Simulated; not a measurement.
(110) slab of zincblende BAs, 18.5 Å thick as cut, bare faces

PAW, plane waves, no spin–orbit coupling unless named; atoms relaxed with PBEsol, the curve by HSE06. The curve holds the local part of the PAW potentials, so its shape inside matter depends on the files.

```
B As
1.0
     2.38394   -2.38394    0.00000
     0.00000    0.00000    4.76788
   -22.30406  -22.30406    0.00000
B As
12 12
Direct
  0.00016 0.00632 0.63371
  0.00051 0.00604 0.41991
  0.99998 0.94391 0.21820
  0.00044 0.00592 0.74089
  0.00005 0.00630 0.52677
  0.00045 0.00474 0.31335
  0.50056 0.44382 0.78188
  0.50001 0.50597 0.58016
  0.50062 0.50642 0.36637
  0.50036 0.50456 0.68672
  0.50030 0.50623 0.47331
  0.50028 0.50600 0.25920
  0.00054 0.23547 0.79927
  0.00001 0.25626 0.58022
  0.00064 0.25668 0.36653
  0.00038 0.25532 0.68742
  0.00030 0.25643 0.47333
  0.00027 0.26096 0.25947
  0.50047 0.76081 0.74060
  0.50004 0.75645 0.52675
  0.50047 0.75548 0.31266
  0.50017 0.75657 0.63355
  0.50053 0.75634 0.41986
  0.50002 0.73553 0.20082
```

Planar mean of the electrostatic potential energy along the normal, from the vacuum level:

z (Å), v (eV) and a bar:
```
     0.00       0.00 ##############################
     0.29       0.00 ##############################
     0.73       0.00 ##############################
     1.02       0.00 ##############################
     1.31       0.00 ##############################
     1.75       0.00 ##############################
     2.04       0.00 ##############################
     2.34       0.00 ##############################
     2.63       0.00 ##############################
     3.07       0.00 ##############################
     3.36      -0.01 ##############################
     3.65      -0.02 ##############################
     4.09      -0.05 ##############################
     4.38      -0.13 ##############################
     4.67      -0.29 #############################
     5.11      -1.02 ###########################
     5.40      -2.40 #######################
     5.70      -4.61 #################
     6.13      -5.82 ##############
     6.43      -7.59 #########
     6.72     -10.32 ##
     7.16      -9.68 ###
     7.45      -8.53 #######
     7.74      -9.58 ####
     8.03     -10.54 #
     8.47     -10.02 ##
     8.76      -8.53 #######
     9.05      -7.81 #########
     9.49      -9.56 ####
     9.78     -10.53 #
    10.08     -10.43 #
    10.51      -8.25 #######
    10.81      -7.83 #########
    11.10      -9.24 #####
    11.54     -10.62 #
    11.83     -10.13 ##
    12.12      -8.66 ######
    12.56      -8.10 ########
    12.85      -9.61 ####
    13.14     -10.58 #
    13.43     -10.42 #
    13.87      -8.33 #######
    14.17      -7.87 ########
    14.46      -9.19 #####
    14.90     -10.64 #
    15.19     -10.21 ##
    15.48      -8.74 ######
    15.92      -8.05 ########
    16.21      -9.55 ####
    16.50     -10.56 #
    16.94      -9.95 ###
    17.23      -8.38 #######
    17.52      -7.85 ########
    17.96      -9.89 ###
    18.25     -10.63 #
    18.55     -10.24 ##
    18.84      -8.81 ######
    19.28      -8.01 ########
    19.57      -9.46 ####
    19.86     -10.52 #
    20.30      -9.99 ###
    20.59      -8.41 #######
    20.88      -7.77 #########
    21.32      -9.90 ###
    21.61     -10.62 #
    21.90     -10.18 ##
    22.34      -8.11 ########
    22.63      -7.95 ########
    22.93      -9.31 ####
    23.36     -10.62 #
    23.66     -10.20 ##
    23.95      -8.90 ######
    24.24      -8.78 ######
    24.68     -10.93 
    24.97      -9.08 #####
    25.26      -6.44 ############
    25.70      -5.27 ################
    25.99      -3.58 ####################
    26.29      -1.56 ##########################
    26.72      -0.45 #############################
    27.02      -0.19 #############################
    27.31      -0.08 ##############################
    27.75      -0.02 ##############################
    28.04      -0.01 ##############################
    28.33       0.00 ##############################
    28.77       0.00 ##############################
    29.06       0.00 ##############################
    29.35       0.00 ##############################
    29.64       0.00 ##############################
    30.08       0.00 ##############################
    30.37       0.00 ##############################
    30.67       0.00 ##############################
    31.10       0.00 ##############################
    31.40       0.00 ##############################
```

Q: How far below the vacuum level do the top filled and the lowest empty level lie, by each functional?

A: PBEsol: 5.07 and 4.87 eV (gap 0.20 eV, a 6×4×1 mesh); HSE06: 5.48 and 4.52 eV (gap 0.96 eV, a 4×3×1 mesh); r²SCAN: 5.21 and 4.72 eV (gap 0.49 eV, a 4×3×1 mesh). Either level can be a surface state and not a band edge of the crystal.

Wall-clock times: PBEsol single point (2 atoms), 0.8 s on 7 threads; r2SCAN single point (2 runs, 2 to 24 atoms), 1.6 to 2.4 s each on 7 to 8 threads, plus one NVIDIA GB200 GPU for one of the runs; PBEsol relaxation (24 atoms), 4.9 s on one NVIDIA GB200 GPU, with 8 threads; HSE06 single point (2 runs, 2 to 24 atoms), 13 s to 6 min each on 7 to 8 threads, plus one NVIDIA GB200 GPU for one of the runs. They ran on 7 to 8 threads of Arm Neoverse V2 (where recorded), plus one NVIDIA GB200 GPU for 3 of the runs. The times give a sense of scale, and aren't a controlled comparison. Some hosts were shared, so the times are rough. The program was a development build.
